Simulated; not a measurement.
## Structures of PPb₂: which is lowest?

Plane-wave DFT with scalar-relativistic PAW potentials, cutoff 420 eV, Γ-centred meshes chosen by cell and gap, Gaussian smearing with energies taken to zero width. Every cell was relaxed (cell and atoms) in a run of its own, within the symmetry of its start. Functional: PBE.

Relaxed structures (starts from databases or built by putting these elements on another compound's sites):
A. P-62m, 9 atoms in the computed cell, a = 8.161 Å, c = 4.261 Å; sites (symmetry × multiplicity) P -6.. × 2 + -62m × 1, Pb m2m × 3 + m2m × 3; start: built
B. Fm-3m, 3 atoms in the computed cell, a = 7.125 Å; sites (symmetry × multiplicity) P m-3m × 4, Pb -43m × 8; start: built

Q: Rank them by energy. Could pressure change the order?

A:
| structure | group | E − E(lowest) (meV/atom) | V (Å³/atom) | gap on mesh (eV) |
| --- | --- | --- | --- | --- |
| A | P-62m | 0.0 | 27.31 | 0.00 |
| B | Fm-3m | 50 | 30.14 | 0.00 |

A is lowest, 50 meV/atom under B. The lowest is also the densest of these, so pressure wouldn't bring one of the others in at first order. Other structures may lie lower than all of these, and vibrations aren't counted.

Spin-orbit coupling is left out, which matters for the bands of heavy elements. For Tl, Pb and Bi spin-orbit coupling shifts energies too.

Run times: of two timed runs behind this (PBE cell relaxation; inputs of 3 to 9 atoms), the shorter took 12 s of wall time and the longer 2.7 min, on one thread of Intel Xeon 6975P-C (Granite Rapids). Launch command: `dft run input.yaml --threads 1 --pin off --max-ram 2560MiB --backend cpu --events-out ev --progress --plain --runs-dir out`. The hosts were shared with other jobs. The program was a development build.
